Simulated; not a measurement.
**LuPO4 in the zircon structure**

Computed with an electronic-structure code (plane waves, PAW, 500 eV cutoff): r²SCAN, scalar-relativistic, no spin polarisation, 4×4×4 k-mesh, Gaussian smearing of 0.05 eV; PAW files: the program's generated set soft_2.

```
P Lu O
1.0
    -3.39806    3.39806    2.97733
     3.39806   -3.39806    2.97733
     3.39806    3.39806   -2.97733
P Lu O
2 2 8
Direct
  0.50000 0.50000 0.00000
  0.25000 0.75000 0.50000
  0.75000 0.25000 0.50000
  0.00000 0.00000 0.00000
  0.16131 0.33794 0.82337
  0.58869 0.91206 0.67663
  0.23543 0.91206 0.32337
  0.51457 0.33794 0.17663
  0.66206 0.83869 0.17663
  0.08794 0.76457 0.67663
  0.08794 0.41131 0.32337
  0.66206 0.48543 0.82337
```

The start was a prototype's sites filled with these elements; the Crystallography Open Database holds the compound in this structure.

The cell has space group I4_1/amd (read at 0.01 Å). In it the stress is 0.01, 0.01, 0.00, 0.00, 0.00, 0.00 GPa and the largest force component 0.001 eV/Å. Each change below starts from this cell, without further relaxation. Stress is in GPa, positive in compression, in the order xx, yy, zz, yz, xz, xy; energies are counted from the cell above.

Q: What happens when atom 9 (O) is moved by 0.05 Å along x?

A: The energy changes by 42.6 meV per cell, and the force on it along the shift is -1.666 eV/Å (−F/u = 33.32 eV/Å²). Stress: -1.73, 0.04, -0.61, 0.00, -0.92, 0.00. The gap on the mesh goes from 6.87 eV to 6.83 eV.
```
atom  Fx (eV/Å)      Fy      Fz
  P1      0.967   0.000   0.475
  P2     -0.020   0.000   0.013
 Lu3      0.064   0.000   0.046
 Lu4      0.095   0.000  -0.021
  O5      0.022   0.057   0.089
  O6      0.045   0.041  -0.033
  O7      0.045  -0.041  -0.033
  O8      0.022  -0.057   0.089
  O9     -1.666   0.000  -0.668
 O10      0.023   0.000   0.008
 O11      0.012   0.000   0.049
 O12      0.393   0.000  -0.012
```
In a harmonic crystal the energy would rise by −½F·u = ½ × 33.32 × 0.05² eV = 41.7 meV, which matches.

Q: What stress follows from an engineering strain of 3 % in xx, atoms carried along?

A: -11.98, -0.23, -3.93, 0.00, 0.00, 0.00 GPa; the energy changes by 159.9 meV per cell. The gap on the mesh goes from 6.87 eV to 6.58 eV.
```tsv
atom	Fx (eV/Å)	Fy	Fz
P1	0.000	0.000	1.074
P2	0.000	0.000	-1.074
Lu3	0.000	0.000	0.103
Lu4	0.000	0.000	-0.103
O5	0.000	-0.016	-0.079
O6	0.000	0.016	0.079
O7	0.000	-0.016	0.079
O8	0.000	0.016	-0.079
O9	-0.970	0.000	-0.414
O10	-0.970	0.000	0.414
O11	0.970	0.000	0.414
O12	0.970	0.000	-0.414
```
The change of the stress over the strain gives a clamped-atom stiffness of about 400 GPa for this component, a secant value that lies under the elastic constant in tension and over it in compression, by several per cent for each per cent of strain.
In a harmonic crystal the energy would rise by V(½Cε² − σ₀ε), with σ₀ the stress of the unstrained cell, = 154.0 meV, close to the run's value; the rest has the sign of the anharmonic part, which a secant stiffness overstates.

Q: All atoms and the cell are disturbed at random:
```xyz
12
Lattice="-3.4444 3.3919 2.9603 3.4236 -3.4530 3.0064 3.4395 3.4481 -3.0301" Properties=species:S:1:pos:R:3 pbc="T T T"
P    -0.0700    0.0545    3.1432
P     3.5710    0.0073    1.4736
Lu   -0.0978    3.4102    1.3762
Lu   -0.0434    0.0069    0.1348
O     3.5064    2.3430   -1.1122
O     3.5757    1.2173    2.3159
O     3.3445   -1.2790    2.3467
O    -0.1037    1.2666    2.0123
O     1.2166   -0.0180    3.9258
O     4.5282   -0.0938    0.6613
O     2.2550   -0.1786    0.5730
O     2.2684    3.3230    0.8621
```
Give the energy change, the stress and the forces.

A: 5837.3 meV per cell; stress 35.03, -5.20, 20.26, 2.72, -27.56, -1.92 GPa. The gap on the mesh goes from 6.87 eV to 5.73 eV.
```
atom  Fx (eV/Å)      Fy       Fz
  P1     10.842   0.964  -13.592
  P2    -23.528  -2.091   13.410
 Lu3     -0.085   0.082    1.070
 Lu4      1.515   0.436   -0.316
  O5     -0.810  -0.352    2.841
  O6     -0.605   2.026    2.986
  O7      1.005   0.470    2.416
  O8      0.266  -1.344    1.742
  O9      0.005   0.577    0.796
 O10     22.605  -1.705  -18.414
 O11     -0.083   2.226   -0.907
 O12    -11.127  -1.288    7.969
```

Kohn–Sham gaps of semilocal functionals lie under measured ones, often by a third or more. Scalar-relativistic only: spin–orbit splittings of the heavy atoms' levels are missing.

Time and hardware: 4 timed runs behind this (r2SCAN single point; inputs of 12 atoms) needed 6.9 to 28 s of wall time each, on 4 threads of Arm Neoverse V2. Launch command: `dft run input.yaml --threads 4 --pin off --max-ram 8192MiB --backend cpu --events-out ev --progress --plain --runs-dir out`. The hosts were shared with other jobs. The program was a development build.
